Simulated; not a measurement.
# What a change of settings does to a run on CuCl

The structure comes from a relaxation in the same program, started in the zincblende type. Whether it is a known phase or the ground state wasn't checked. The listed cell was then made from it by scaling, straining or moving an atom.

First run: DFT, PBE, all-electron LAPW, scalar-relativistic.

Command: `dft run input.yaml --threads 1 --pin off --max-ram 2048MiB --backend cpu --events-out ev --progress --plain --runs-dir out` The run took about 40 s on 1 thread of a shared machine.

```yaml
crystal:
  lattice:
    - [-0.0406813562, 2.6917497386, 2.6917497386]
    - [2.6917497386, -0.0406813562, 2.6917497386]
    - [2.6917497386, 2.6917497386, -0.0406813562]
  atoms:
    - { symbol: Cu, position: [0.0, 0.0, 0.0] }
    - { symbol: Cl, position: [0.25, 0.25, 0.25] }
kpoints:
  mp_grid: { grid: [12, 12, 12] }
scf:
  occupations: { method: fermi_dirac, width: 0.05 }
hamiltonian:
  xc: pbe
  pseudopotentials: { kind: all_electron, lapw: { basis_error: 0.001 } }
output:
  forces: true
  stress: true
  eigenvalues: true
```

Result: converged; pressure 0.09 GPa; largest force 0.078 eV/Å; gap on the k mesh 0.51 eV; 8 SCF iterations.

A second input differs as follows:

```diff
@@ -11,4 +11,6 @@
 scf:
   occupations: { method: fermi_dirac, width: 0.05 }
+  convergence: { dr2_threshold: -1.0e-06 }
+  max_iter: 80
 hamiltonian:
   xc: pbe
```

Task: What is wrong with it, and what does the program do?

Result: The fault is a threshold that can't be met. The run refused before any iteration. The log ends:
```
Error: invalid value for `scf.convergence.dr2_threshold`: must be finite and > 0; got -0.000001 eV
```
